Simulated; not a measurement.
**A relaxed cell of CdSe against its rivals**

Atoms and cell were relaxed at zero pressure (7.9 % in volume from the start). The relaxed cell:

```yaml
crystal:
  lattice:
    - [0.00000, 3.09827, 3.09827]
    - [3.09827, 0.00000, 3.09827]
    - [3.09827, 3.09827, 0.00000]
  atoms:
    - { symbol: Se, position: [0.00000, 0.00000, 0.00000] }
    - { symbol: Cd, position: [0.25000, 0.25000, 0.25000] }
```

Space group F-43m (No. 216); conventional cell a = 6.197 Å, b = 6.197 Å, c = 6.197 Å, α = 90.00°, β = 90.00°, γ = 90.00°.

Method: PBE, PAW datasets, plane waves to 420 eV, 10×10×10 Γ-centred mesh, fermi-dirac occupations of width 0.100 eV. Spin: none; no U, no spin-orbit coupling.

Problem. Where does it lie against the elements?

Solution. -0.631 eV an atom at 0 K against the elements' lowest computed crystals and the free molecules of gases, with no empirical correction.

Problem. Does it lie on the convex hull?

Solution. Among the phases that we computed and relaxed alike, the lowest mixture with other formulas is 25 % Cd + 75 % CdSe$_{2}$ (shares of atoms). The cell lies 376 meV an atom below it, so this formula doesn't split. No lower structure of the same formula is in the table beyond the error of 20 meV, so it is stable at this level.

The start was: a known structure type with other elements put in, at an estimated volume. An invented cell need not be a known compound.

Caveats: differences under 20 meV an atom lie within the error of meshes and cutoff; the relaxation keeps the start's symmetry, so a distorted cell may lie lower.

The run behind this (2 atoms in its input) needed 18 s (wall time) on 2 threads of Arm Neoverse V2. The command was `dft run input.yaml --threads 2 --pin off --max-ram 3584MiB --backend cpu --events-out ev --progress --plain --runs-dir out`. The host was shared with other jobs. The program was a development build.
